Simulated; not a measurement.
Theory: DFT PBE, scalar-relativistic, plane waves, PAW. Cutoff 420 eV, Γ-centred meshes of about 0.25 Å⁻¹ or finer for metals and 0.3 Å⁻¹ for insulators (2π included), Gaussian smearing. Collinear spin where magnetic atoms keep a moment.

These are static total energies at zero pressure.

Two forms of InFe₂H₃ were relaxed alike.

1. (ferromagnetic moments up to 2.1 μB)

```xyz
6
Lattice="4.8840 0.0000 0.0000 -2.4420 4.2297 0.0000 0.0000 0.0000 2.6094" Properties=species:S:1:pos:R:3 pbc="T T T"
In    0.0000    0.0000    1.3047
Fe    0.0000    2.8198    0.0000
Fe    2.4420    1.4099    0.0000
H     2.4420    0.0000    1.3047
H    -1.2210    2.1148    1.3047
H     1.2210    2.1148    1.3047
```

2. (ferromagnetic moments up to 1.7 μB)

```xyz
6
Lattice="4.7418 0.0000 0.0000 -2.3709 4.1065 0.0000 0.0000 0.0000 2.7174" Properties=species:S:1:pos:R:3 pbc="T T T"
In    0.0000    0.0000    1.3587
Fe    2.3709    1.3688    1.3587
Fe    0.0000    2.7377    1.3587
H    -1.1855    2.0533    0.0000
H     1.1855    2.0533    0.0000
H     2.3709    0.0000    0.0000
```

Question: Which is lower in energy, and by how much?

Answer: They are level within the accuracy (4 meV/atom apart, with cell 1 the lower in these runs). Cell 1 has space group P6/mmm (No. 191), 9.0 Å³/atom and no gap on its mesh; cell 2 has space group P6/mmm (No. 191), 8.8 Å³/atom and no gap. Counting H atoms around Fe and In (those within 1.25 times the shortest such distance or 1.15 times the sum of covalent radii; the shortest distance is added where it is long for a bond), cell 1 has In 6, Fe 6 and cell 2 has In 12 from 2.7 Å, Fe 6. Even the lower one lies +0.35 eV/atom against the reference forms of the elements (uncorrected), so neither is stable at this level. In cell 1, In has 6 H at 2.44 Å and 2 In at 2.61 Å; around Fe lie 6 H at 1.92 Å; H has 4 Fe at 1.92 Å, 2 In at 2.44 Å and 4 H at 2.44 Å. In cell 2, In has 2 In at 2.72 Å, 12 H at 2.73 Å and 6 Fe at 2.74 Å; Fe has 6 H at 1.93 Å, 5 Fe at 2.72–2.74 Å and 3 In at 2.74 Å; H has 4 Fe at 1.93 Å, 4 H at 2.37 Å, 2 H at 2.72 Å and 4 In at 2.73 Å. Both come from trial cells of a structure search, whose lowest cell (P-3m1, 9.4 Å³/atom) lies 147 meV/atom below the lower of the two.

The k mesh leaves some 4 meV/atom of noise in the energy of each metallic cell. With hydrogen, zero-point motion can shift such differences by 10 meV/atom or more. The magnetic state reached may not be the lowest. Cells relaxed within their symmetry can be saddle points. Some structure types and database cells were kept out of the candidates from the start, so a known form may be missing.

Run times: 3 of the runs behind this (PBE cell relaxation; inputs of 6 atoms) needed 61 s to 2.2 min of wall time each, on one thread of Arm Neoverse V1. Launch command: `dft run input.yaml --threads 1 --pin off --max-ram 2560MiB --backend cpu --events-out ev --progress --plain --runs-dir out`. The hosts were shared, so the times are rough. The program was a development build.
